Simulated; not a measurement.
# LaSe: relaxing cell and atoms and elastic constants

Aim: for LaSe, 4 runs in a chain (relaxing cell and atoms and elastic constants).

Computed with an electronic-structure code (DFT PBEsol, scalar-relativistic, plane waves, PAW, unless a step's input says otherwise).

**1. The structure to begin with**

It takes space group Fm-3m (No. 225, cubic). The conventional cell has a = 5.700 Å, b = 5.700 Å, c = 5.700 Å, α = 90.00°, β = 90.00°, γ = 90.00°. La (site symmetry m-3m) is surrounded by 6 Se at 2.85 Å. Se (site symmetry m-3m) has 6 La at 2.85 Å as nearest neighbours.

As a file:

```cif
data_structure
_symmetry_space_group_name_H-M 'P 1'
_symmetry_Int_Tables_number 1
_cell_length_a 4.0305
_cell_length_b 4.0305
_cell_length_c 4.0305
_cell_angle_alpha 60.000
_cell_angle_beta 60.000
_cell_angle_gamma 60.000
_cell_volume 46.30
loop_
_atom_site_label
_atom_site_type_symbol
_atom_site_fract_x
_atom_site_fract_y
_atom_site_fract_z
_atom_site_occupancy
La1 La 0.00000 0.00000 0.00000 1
Se1 Se 0.50000 0.50000 0.50000 1
```

**2. Relaxing cell and atoms: LaSe, no spin, 19 GPa**

The input, input.yaml:

```yaml
crystal:
  lattice:
    - [0.0, 2.85, 2.85]
    - [2.85, 0.0, 2.85]
    - [2.85, 2.85, 0.0]
  atoms:
    - { symbol: La, position: [0.0, 0.0, 0.0] }
    - { symbol: Se, position: [0.5, 0.5, 0.5] }
scf:
  occupations: { method: fermi_dirac, width: 0.1 }
output:
  forces: true
  stress: true
  eigenvalues: true
  write_density: true
  write_potential: true
  elf: true
  volumetric_format: npy
hamiltonian:
  xc: pbesol
relax:
  f_tol: 0.005
  max_steps: 60
  cell: { stress_tol: 0.01, p_target: 19.0 }
kpoints:
  mp_grid: { grid: [16, 16, 16] }
```

Run with:

```bash
$ dft run input.yaml --threads 4 --pin off --max-ram 10240MiB --backend cpu --events-out ev --progress --plain --runs-dir out
```

The log of the run:

```text
Warning: RAYON_NUM_THREADS=4 ignored (pool sized by the plan → 4); use --threads N
Engine: dft, x86_64-unknown-linux-gnu
Pseudopotentials: kind: paw
Pseudopotential: La, paw, valence charge 11, recommended cutoff 420 eV (normal), La.paw
Pseudopotential: Se, paw, valence charge 16, recommended cutoff 420 eV (normal), Se.paw
Functional definition: PBEsol
  exchange = pbesol_x
  correlation = pbesol_c
Crystal: 2 atoms, lattice volume = 46.298 Å³
Basis set: ecut = 420 eV, 893 PW (Γ), exchange–correlation on 54×54×54 points (8 copies of the dense FFT grid, shifted against one another)
Bands: 18, of which v1, the nominal top of the filled ones, is band 14 counted from 1 (13 counted from 0)
Symmetry: 48 space group operations
Space group: Fm-3m (ITA 225), of the structure as read, at distance tolerance 3.6e-5 Å
k-points: 145 of 4096
Non-local potential: La, projectors of the file, l = 0: 3, l = 1: 2, l = 2: 2, l = 3: 3
Non-local potential: Se, projectors of the file, l = 0: 2, l = 1: 2, l = 2: 3, l = 3: 1
PAW form: soft (Blöchl's): semilocal exchange-correlation on the pseudo side does not see the compensation charge
PAW frozen core: La, regenerated for the run's functional, and the local potential with it (the file was generated under x = pbe(κ = 0.804, μ = 0.2195149727645171), c = pbe(β = 0.06672455060314922))
PAW frozen core: Se, regenerated for the run's functional, and the local potential with it (the file was generated under x = pbe(κ = 0.804, μ = 0.2195149727645171), c = pbe(β = 0.06672455060314922))
PAW one-centre angular grid: La, 590 points (default); XC on 64 Gauss nodes
PAW one-centre angular grid: Se, 590 points (default); XC on 64 Gauss nodes
Initial density: superposition of atomic densities (neutral atoms: chi_scale 0, normalization atom), corrected by the library's trained network
Initial wavefunctions: pseudopotential atomic-orbital guess
Functional: x = pbesol(κ = 0.804, μ = 0.12345679012345678), c = pbesol(β = 0.046)
SCF iter   1: F=—  HF=-11589.152497 eV  |F-HF|=—  |Δ(HF+E_count)|=         —  Δρ=2.30e-3  dr2=2.23e-3  ethr=1.77e-3  ⟨swp⟩=4.2  Hψ=10506  notcnv=0
preconditioner: auto → Kerker (q_TF=auto, 2.494 Å⁻¹)  [metal: Δε(μ)=0.015 eV  Ē_g=11.962 eV  σ=0.100 eV  W_gap=0.04  n_scr=14 (ndim 8)  ℏωp=21.1 eV  f_vac=0.000  D(μ)=0.94/eV (n_scr^D=8)]
SCF iter   2: F=—  HF=-11589.151387 eV  |F-HF|=—  |Δ(HF+E_count)|=   1.11e-3  Δρ=1.28e-3  dr2=5.67e-4  ethr=8.24e-6  ⟨swp⟩=2.8  Hψ=5885  notcnv=0
SCF iter   3: F=—  HF=-11589.151375 eV  |F-HF|=—  |Δ(HF+E_count)|=   1.24e-5  Δρ=4.11e-4  dr2=7.07e-5  ethr=2.10e-6  ⟨swp⟩=2.0  Hψ=3125  notcnv=0
SCF iter   4: F=—  HF=-11589.151379 eV  |F-HF|=—  |Δ(HF+E_count)|=   4.56e-6  Δρ=7.74e-5  dr2=3.40e-6  ethr=2.62e-7  ⟨swp⟩=2.0  Hψ=3192  notcnv=0
SCF iter   5: F=—  HF=-11589.151379 eV  |F-HF|=—  |Δ(HF+E_count)|=   2.38e-8  Δρ=2.43e-5  dr2=2.78e-7  ethr=1.26e-8  ⟨swp⟩=2.0  Hψ=4590  notcnv=0
SCF iter   6: F=-11589.151379 eV  HF=-11589.151379 eV  |F-HF|=3.03e-8  |Δ(HF+E_count)|=   6.10e-8  Δρ=7.37e-6  dr2=2.51e-8  ethr=3.70e-10  ⟨swp⟩=9.5  Hψ=21755  notcnv=0
SCF 1 converged in 6 iterations: F = -11589.151379 eV  dr2 = 2.51e-8
  Residual-converged pass: ⟨swp⟩=1.0  Hψ=3195  notcnv=0  max |occ|·‖R‖ = 7.1e-9 eV (tolerance 1.0e-8 eV)  dr2=2.51e-8  dr2_onsite=3.57e-8  max |Δocc| = 3.9e-11
relax step   1: F+E_penalty+E_count = -11589.15137905 eV  Δ(F+E_penalty+E_count) = +0.000e0 eV  max|allowed force component| = 5.259e-31 eV/Å  Δτ_max = 0.0000 Å  P = +18.317 GPa  Ω = 46.298 Å³  (6 SCF iters, dr2 threshold 1.00e-7 eV, accepted)
Crystal: 2 atoms, lattice volume = 45.469 Å³
Initial density: handed on by an earlier stage of this run
Initial wavefunctions: those handed on with the density
iter 1 solved again at ethr=1.56e-6 eV; its pass at ethr=3.10e-3 eV (dr2=4.21e-4 eV) is discarded
SCF iter   1: F=—  HF=-11589.049556 eV  |F-HF|=—  |Δ(HF+E_count)|=         —  Δρ=7.06e-4  dr2=3.42e-4  ethr=1.56e-6  ⟨swp⟩=3.0  Hψ=18618  notcnv=0
preconditioner: auto → Kerker (q_TF=auto, 2.501 Å⁻¹)  [metal: Δε(μ)=0.010 eV  Ē_g=12.022 eV  σ=0.100 eV  W_gap=0.03  n_scr=14 (ndim 8)  ℏωp=21.3 eV  f_vac=0.000  D(μ)=0.91/eV (n_scr^D=0)]
SCF iter   2: F=—  HF=-11589.049447 eV  |F-HF|=—  |Δ(HF+E_count)|=   1.08e-4  Δρ=4.27e-4  dr2=1.05e-4  ethr=1.27e-6  ⟨swp⟩=2.0  Hψ=3105  notcnv=0
SCF iter   3: F=—  HF=-11589.049408 eV  |F-HF|=—  |Δ(HF+E_count)|=   3.92e-5  Δρ=9.11e-5  dr2=3.14e-6  ethr=3.87e-7  ⟨swp⟩=2.2  Hψ=3743  notcnv=0
SCF iter   4: F=—  HF=-11589.049408 eV  |F-HF|=—  |Δ(HF+E_count)|=   5.57e-7  Δρ=2.79e-5  dr2=5.11e-7  ethr=1.16e-8  ⟨swp⟩=2.0  Hψ=4579  notcnv=0
SCF iter   5: F=-11589.049407 eV  HF=-11589.049408 eV  |F-HF|=4.38e-8  |Δ(HF+E_count)|=   1.55e-7  Δρ=1.25e-5  dr2=1.11e-7  ethr=7.41e-10  ⟨swp⟩=9.2  Hψ=20916  notcnv=0
SCF 2 converged in 5 iterations: F = -11589.049407 eV  dr2 = 1.11e-7
  Residual-converged pass: ⟨swp⟩=1.0  Hψ=3190  notcnv=0  max |occ|·‖R‖ = 7.1e-9 eV (tolerance 1.0e-8 eV)  dr2=1.11e-7  dr2_onsite=1.58e-8  max |Δocc| = 6.6e-12
relax step   2: F+E_penalty+E_count = -11589.04940746 eV  Δ(F+E_penalty+E_count) = +1.020e-1 eV  max|allowed force component| = 3.418e-30 eV/Å  Δτ_max = 0.0000 Å  P = +21.165 GPa  Ω = 45.469 Å³  energy of the carried Pulay correction = +6.204e-5 eV  (5 SCF iters, dr2 threshold 2.00e-7 eV, rejected (line search))
Crystal: 2 atoms, lattice volume = 46.097 Å³
iter 1 solved again at ethr=7.05e-7 eV; its pass at ethr=3.10e-3 eV (dr2=1.90e-4 eV) is discarded
SCF iter   1: F=—  HF=-11589.128010 eV  |F-HF|=—  |Δ(HF+E_count)|=         —  Δρ=5.36e-4  dr2=2.01e-4  ethr=7.05e-7  ⟨swp⟩=2.4  Hψ=18515  notcnv=0
preconditioner: auto → Kerker (q_TF=auto, 2.496 Å⁻¹)  [metal: Δε(μ)=0.014 eV  Ē_g=12.003 eV  σ=0.100 eV  W_gap=0.04  n_scr=14 (ndim 8)  ℏωp=21.2 eV  f_vac=0.000  D(μ)=0.93/eV (n_scr^D=0)]
SCF iter   2: F=—  HF=-11589.127946 eV  |F-HF|=—  |Δ(HF+E_count)|=   6.40e-5  Δρ=3.23e-4  dr2=6.09e-5  ethr=7.05e-7  ⟨swp⟩=2.0  Hψ=3105  notcnv=0
SCF iter   3: F=—  HF=-11589.127925 eV  |F-HF|=—  |Δ(HF+E_count)|=   2.05e-5  Δρ=6.84e-5  dr2=1.84e-6  ethr=2.25e-7  ⟨swp⟩=2.2  Hψ=3618  notcnv=0
SCF iter   4: F=—  HF=-11589.127925 eV  |F-HF|=—  |Δ(HF+E_count)|=   9.64e-8  Δρ=2.19e-5  dr2=3.06e-7  ethr=6.82e-9  ⟨swp⟩=2.0  Hψ=4578  notcnv=0
SCF iter   5: F=—  HF=-11589.127925 eV  |F-HF|=—  |Δ(HF+E_count)|=   9.11e-8  Δρ=9.62e-6  dr2=6.83e-8  ethr=1.13e-9  ⟨swp⟩=2.0  Hψ=4495  notcnv=0
SCF iter   6: F=—  HF=-11589.127925 eV  |F-HF|=—  |Δ(HF+E_count)|=   1.24e-8  Δρ=2.40e-6  dr2=3.56e-9  ethr=2.53e-10  ⟨swp⟩=3.0  Hψ=4738  notcnv=0
SCF iter   7: F=—  HF=-11589.127925 eV  |F-HF|=—  |Δ(HF+E_count)|=  5.73e-10  Δρ=3.47e-7  dr2=4.35e-11  ethr=1.32e-11  ⟨swp⟩=3.0  Hψ=4532  notcnv=0
SCF iter   8: F=—  HF=-11589.127925 eV  |F-HF|=—  |Δ(HF+E_count)|=  1.64e-11  Δρ=7.15e-8  dr2=1.71e-12  ethr=1.61e-13 (applied; sched 1.00e-12)  ⟨swp⟩=2.0  Hψ=3003  notcnv=0
SCF iter   9: F=-11589.127925 eV  HF=-11589.127925 eV  |F-HF|=3.64e-12  |Δ(HF+E_count)|=  3.64e-12  Δρ=1.04e-8  dr2=4.71e-14  ethr=1.00e-12  ⟨swp⟩=4.9  Hψ=9863  notcnv=0
SCF 3 converged in 9 iterations: F = -11589.127925 eV  dr2 = 4.71e-14
relax step   3: F+E_penalty+E_count = -11589.12792528 eV  Δ(F+E_penalty+E_count) = +2.345e-2 eV  max|allowed force component| = 3.681e-30 eV/Å  Δτ_max = 0.0000 Å  P = +18.987 GPa  Ω = 46.097 Å³  energy of the carried Pulay correction = +1.499e-5 eV  (9 SCF iters, accepted)
Crystal: 2 atoms, lattice volume = 46.093 Å³
iter 1 solved again at ethr=2.83e-11 eV; its pass at ethr=3.10e-3 eV (dr2=7.63e-9 eV) is discarded
SCF iter   1: F=—  HF=-11589.127447 eV  |F-HF|=—  |Δ(HF+E_count)|=         —  Δρ=3.42e-6  dr2=8.10e-9  ethr=2.83e-11  ⟨swp⟩=2.5  Hψ=18641  notcnv=0
preconditioner: auto → Kerker (q_TF=auto, 2.496 Å⁻¹)  [metal: Δε(μ)=0.014 eV  Ē_g=11.998 eV  σ=0.100 eV  W_gap=0.03  n_scr=14 (ndim 8)  ℏωp=21.2 eV  f_vac=0.000  D(μ)=0.93/eV (n_scr^D=0)]
SCF iter   2: F=—  HF=-11589.127453 eV  |F-HF|=—  |Δ(HF+E_count)|=   6.38e-6  Δρ=2.03e-6  dr2=2.47e-9  ethr=2.83e-11  ⟨swp⟩=2.0  Hψ=3115  notcnv=0
SCF iter   3: F=-11589.127453 eV  HF=-11589.127453 eV  |F-HF|=5.09e-11  |Δ(HF+E_count)|=   1.06e-9  Δρ=4.57e-7  dr2=8.19e-11  ethr=1.64e-12  ⟨swp⟩=5.1  Hψ=14267  notcnv=0
SCF 4 converged in 3 iterations: F = -11589.127453 eV  dr2 = 8.19e-11
relax step   4: F+E_penalty+E_count = -11589.12745325 eV  Δ(F+E_penalty+E_count) = +4.720e-4 eV  max|allowed force component| = 2.334e-30 eV/Å  Δτ_max = 0.0000 Å  P = +19.000 GPa  Ω = 46.093 Å³  energy of the carried Pulay correction = +1.528e-5 eV  (3 SCF iters, dr2 threshold 4.42e-10 eV, accepted)
Initial wavefunctions: pseudopotential atomic-orbital guess (no wavefunctions were taken with the density)
iter 1 solved again at ethr=5.34e-8 eV; its pass at ethr=3.10e-3 eV (dr2=1.44e-5 eV) is discarded
SCF iter   1: F=—  HF=-11589.127431 eV  |F-HF|=—  |Δ(HF+E_count)|=         —  Δρ=2.48e-6  dr2=4.40e-10  ethr=5.34e-8  ⟨swp⟩=3.1  Hψ=18954  notcnv=0
eigensolver tolerance schedule: the retry pair's looser diagonalisation over-reported the residual by 32773.36 of it (diagonalisation noise at 1.30 of the residual, at the tolerance the schedule requests for it); recorded, not acted on — ethr = c·dr2/N_el stays at c = 1.0e-1
SCF iter   2: F=—  HF=-11589.127438 eV  |F-HF|=—  |Δ(HF+E_count)|=   6.64e-6  Δρ=1.37e-6  dr2=3.03e-10  ethr=1.63e-12  ⟨swp⟩=3.0  Hψ=6600  notcnv=0
SCF iter   3: F=—  HF=-11589.127438 eV  |F-HF|=—  |Δ(HF+E_count)|=  1.22e-10  Δρ=5.11e-7  dr2=4.86e-11  ethr=1.12e-12  ⟨swp⟩=2.0  Hψ=3090  notcnv=0
SCF iter   4: F=—  HF=-11589.127438 eV  |F-HF|=—  |Δ(HF+E_count)|=    0.00e0  Δρ=8.44e-8  dr2=2.46e-12  ethr=1.80e-13 (applied; sched 1.00e-12)  ⟨swp⟩=2.9  Hψ=4633  notcnv=0
SCF iter   5: F=-11589.127438 eV  HF=-11589.127438 eV  |F-HF|=0.00e0  |Δ(HF+E_count)|=    0.00e0  Δρ=1.87e-8  dr2=2.03e-13  ethr=1.00e-12  ⟨swp⟩=5.0  Hψ=9851  notcnv=0
SCF 5 converged in 5 iterations: F = -11589.127438 eV  dr2 = 2.03e-13
relax step   5: F+E_penalty+E_count = -11589.12743765 eV  Δ(F+E_penalty+E_count) = +1.560e-5 eV  max|allowed force component| = 1.939e-30 eV/Å  Δτ_max = 0.0000 Å  P = +19.000 GPa  Ω = 46.093 Å³  stress off target by 2.61e-4 GPa  SCF on the basis re-selected at this cell (its energy is not comparable with the rows above)  (5 SCF iters)
basis re-selected at this cell: Δ(F+E_penalty+E_count) = +1.560e-5 eV, ΔP = +0.000 GPa vs the last step (what re-selecting the basis moved, of the pressure what is left beyond the Pulay correction that the steps carried, after the strain that the cell walked since its last selection, with what the two solves' SCF thresholds leave and, on support functions, any second-order correction that the steps lacked; it is no measure of the basis error at this ecutwfc). This SCF's stress stands 2.61e-4 GPa from its target on what of the cell is left free (relax.cell.stress_tol is 1.00e-2 GPa) and its largest allowed force component is 1.94e-30 eV/Å (relax.f_tol is 5.00e-3 eV/Å): within both
SCF converged after 5 iterations
Free energy (F): -11589.127438 eV
Harris-Foulkes:  -11589.127438 eV  (|F-HF|=0.00e0)
Internal energy: -11589.096626 eV  (E = F + TS)
E sigma→0 (E₀):  -11589.112032 eV
Entropy (-TS):   -0.030812 eV (-15.406 meV/atom)
Fermi energy:    14.680170 eV
--- Per-component energies (eV) ---
  E_band       = -304.377188
  E_kinetic    = 321.936619
  E_local      = -2570.644208  (includes V_loc(G=0)·N_el)
  E_nonlocal   = -495.310207
  E_hartree    = 1269.142088
  E_xc         = -246.939804
  E_vxc        = -252.288243  (∫ρ·V_xc dr)
  E_paw        = -7196.674200  (= ΣΔE_a)
  E_vpaw       = 153.645335  (= ΣTr[D̂ρ^β])
  E_aug_tail   = -0.000651  (compensation charges beyond the density's cutoff)
  E_ewald      = -2671.784222
  E_core_change = 1.177960  (= ΣΔE_core)
  E_smearing   = -0.030812  (= −TS)
  E_closure    = -0.000000  (closes the sum)
  Σ components = -11589.127438   (vs F -11589.127438, Δ=0.00e0)
--- Forces (eV/Å), atoms counted from 1 ---
  atom   1  La     0.00000000    -0.00000000     0.00000000
  atom   2  Se    -0.00000000     0.00000000     0.00000000
  max |Σ_I F_I| component: 1.91e-30 eV/Å
--- Stress (GPa, compression-positive) ---
       19.000261      -0.000000      -0.000000
       -0.000000      19.000261      -0.000000
       -0.000000      -0.000000      19.000261
  P = ⅓ Tr σ = 19.0003 GPa (190.003 kbar)
--- Band table (eV; the first three rows and the last of 145) ---
  k-point 0: bands = ["-33.7014", "-33.7014", "-33.6866", "-33.6866", "-33.6866", "-17.8851", "-1.4222", "-1.4222", "-1.4222", "0.3244", "11.8796", "11.8796", "11.8796", "14.7634", "14.7634", "14.7634", "15.9524", "15.9524"]
  k-point 1: bands = ["-33.7014", "-33.7014", "-33.6866", "-33.6866", "-33.6866", "-17.8802", "-1.5730", "-1.4243", "-1.4243", "0.4880", "11.6825", "11.7467", "11.7467", "14.7529", "14.8337", "14.8337", "16.0993", "16.0993"]
  k-point 2: bands = ["-33.7014", "-33.7014", "-33.6865", "-33.6865", "-33.6865", "-17.8661", "-1.9100", "-1.4304", "-1.4304", "0.8623", "11.1938", "11.4184", "11.4184", "14.7465", "15.0303", "15.0303", "16.4360", "16.4360"]
  k-point 144: bands = ["-33.7017", "-33.7013", "-33.6864", "-33.6864", "-33.6861", "-17.7106", "-2.3244", "-2.1517", "-2.1517", "1.4057", "9.9209", "11.3325", "11.3325", "15.3103", "15.3103", "16.9791", "16.9791", "17.0608"]
--- Relaxed structure (4 steps of the walk, 3 accepted, 1 SCFs on fresh bases) ---
  F+E_penalty+E_count = -11589.12743765 eV   max|allowed force component| = 1.939e-30 eV/Å   (the final SCF, on the basis selected at the relaxed cell)
  cell:  # Å, volume = 46.0927 Å³
    - [-2.038148813158236e-33, 2.8457751421645123, 2.8457751421645123]
    - [2.8457751421645123, -1.2228892878949416e-33, 2.8457751421645123]
    - [2.8457751421645123, 2.8457751421645123, 2.0381488131582358e-34]
  atoms:
    - { symbol: La, position: [2.4608191576427792e-48, -2.3807925183698434e-48, -2.3807925183698434e-48] }
    - { symbol: Se, position: [0.5, 0.5, 0.5] }
```

It took 17 s on 4 threads of Intel Xeon Platinum 8259CL at 2.50GHz (Skylake/Cascade Lake), shared host; peak memory 0.53 GiB.

Step by step:

```csv
step,E - E(step 1) (eV/cell),largest force component (eV/Å),pressure (GPa),volume (Å³)
1,0.0000,0.0000,18.32,46.30
2,0.1020,0.0000,21.16,45.47
3,0.0235,0.0000,18.99,46.10
4,0.0239,0.0000,19.00,46.09
5,0.0239,0.0000,19.00,46.09
```

Step 1 is the start. Step 5 repeats the geometry before it on a plane-wave basis chosen anew for that cell, so its energy need not be comparable with the rows above. Step 2 was tried and not accepted.

Lengths and angles in the start's conventional setting:

«Before» is this run's own start.

|  | before | after | change |
| --- | --- | --- | --- |
| a (Å) | 5.700 | 5.692 | -0.1 % |
| b (Å) | 5.700 | 5.692 | -0.1 % |
| c (Å) | 5.700 | 5.692 | -0.1 % |
| volume (Å³/atom) | 23.15 | 23.05 | -0.4 % |
| shortest distance (Å) | 2.850 | 2.846 | -0.1 % |
| space group (0.01 Å) | Fm-3m | Fm-3m | same |

The run keeps the 48 symmetry operations of the start, so it could not have lowered the symmetry.

(Part 1 of 3 ends here.)
